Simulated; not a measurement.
# Cl (diamond type): a single-point run

Wanted: a converged single-point run for Cl (diamond type), and a check of what comes out. The structure is shown as the input types it.

Program: an electronic-structure code. Level of theory: Kohn-Sham DFT, with the functional, basis and potentials that each input names (as first typed). These are calculated values, not measurements.

## (1) The structure to begin with

It takes space group Fd-3m (No. 227, cubic). The conventional cell has a = 6.362 Å, b = 6.362 Å, c = 6.362 Å, α = 90.00°, β = 90.00°, γ = 90.00°. Cl (site symmetry -43m) has 4 Cl at 2.75 Å as nearest neighbours.

Coordinates:

```xyz
2
Lattice="0.0000 3.1810 3.1810 3.1810 0.0000 3.1810 3.1810 3.1810 0.0000" Properties=species:S:1:pos:R:3 pbc="T T T"
Cl    0.0000    0.0000    0.0000
Cl    1.5905    1.5905    1.5905
```

## (2) The run

The input, input.yaml:

```yaml
crystal:
  lattice:
    - [0.0, 3.1809943143, 3.1809943143]
    - [3.1809943143, 0.0, 3.1809943143]
    - [3.1809943143, 3.1809943143, 0.0]
  atoms:
    - { symbol: Cl, position: [0.0, 0.0, 0.0] }
    - { symbol: Cl, position: [0.25, 0.25, 0.25] }
kpoints:
  mp_grid: { grid: [14, 14, 14] }
scf:
  occupations: { method: fermi_dirac, width: 0.08 }
  max_iter: 100
hamiltonian:
  xc: pbe
  pseudopotentials: { kind: all_electron, lapw: { basis_error: 0.001 } }
  hubbard: { sites: [{ species: Cl, l: p, u_eff: 40.0 }] }
output:
  forces: true
  stress: true
  eigenvalues: true
```

Started as:

```bash
dft run input.yaml --threads 1 --pin off --max-ram 2048MiB --backend cpu --events-out ev --progress --plain --runs-dir out
```

Q: Will this input give a usable result? If not, why, and what should change?

The program finished normally, with warnings (filled band counts differ across k points). Convergence says nothing about whether the input makes sense.

Look at the input: hamiltonian.hubbard.sites is [{species: Cl, l: p, u_eff: 40.0}]. A U of this value distorts the shell's occupations and the levels near the Fermi energy.

To check: delete hamiltonian.hubbard.sites.

Cost: of two timed runs behind this (inputs of 2 atoms), the shorter took 15 s of wall time and the longer 24 s, on one thread of Intel Xeon Platinum 8259CL (Skylake/Cascade Lake). The hosts were shared with other jobs. The program was a development build.
